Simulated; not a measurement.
Zr₃Os: from a trial structure to a relaxed crystal

These are results of DFT PBE, scalar-relativistic, plane waves, PAW, not measurements. Cutoff 420 eV, Γ-centred k mesh, Gaussian smearing, no spin polarisation in the final step.

The start puts Zr₃Os on the BiF3 (D0_3) structure type (Fm-3m, No. 225), with Os in place of Bi, Zr in place of F, at a guessed volume.

```
CELL_PARAMETERS angstrom
0.00000 3.28480 3.28480
3.28480 0.00000 3.28480
3.28480 3.28480 0.00000
ATOMIC_POSITIONS crystal
Zr 0.50000 0.50000 0.50000
Zr 0.25000 0.25000 0.25000
Zr 0.75000 0.75000 0.75000
Os 0.00000 0.00000 0.00000
```

Steps on the 4×4×4 mesh (4 atoms). 5 of 5 steps are shown, and the free energy counts from the last. Trial steps that were taken back and renewals of the plane-wave basis can be among the rows.

```csv
step,ΔF (meV/atom),V (Å³/atom),P (GPa)
1,86.7,17.72,16.67
2,18.3,20.44,-5.95
3,0.8,19.65,-0.87
4,0.5,19.52,0.06
5,0.0,19.52,0.06
```

A final relaxation ran on a 12×12×12 mesh. The relaxed crystal, Fm-3m (No. 225):

```cif
data_structure
_symmetry_space_group_name_H-M 'Fm-3m'
_symmetry_Int_Tables_number 225
_cell_length_a 6.7812
_cell_length_b 6.7812
_cell_length_c 6.7812
_cell_angle_alpha 90.000
_cell_angle_beta 90.000
_cell_angle_gamma 90.000
_cell_volume 311.83
loop_
_atom_site_label
_atom_site_type_symbol
_atom_site_symmetry_multiplicity
_atom_site_Wyckoff_symbol
_atom_site_fract_x
_atom_site_fract_y
_atom_site_fract_z
_atom_site_occupancy
Zr1 Zr 4 b 0.50000 0.00000 0.00000 1
Zr2 Zr 8 c 0.25000 0.75000 0.75000 1
Os1 Os 4 a 0.00000 0.00000 0.00000 1
```

```yaml
Volume_per_atom: 19.49 Å³
Density: 9.88 g/cm³
Energy_over_the_elements: -0.15 eV/atom
Gap_on_the_12×12×12_mesh: 0 eV (a metal)
```

The zero of energy is the elements' standard structures at the same level; no fitted shifts are applied.

The final run used a 12×12×12 mesh on its 4-atom cell and 0.10 eV smearing. For metals, differences of a few meV/atom aren't resolved. Spin–orbit coupling is left out.

Symmetry constrained the relaxation, so the result can be a saddle point.

Cost: 3 runs of about 0.85 core-minutes in all, on Arm Neoverse V1 (shared hosts).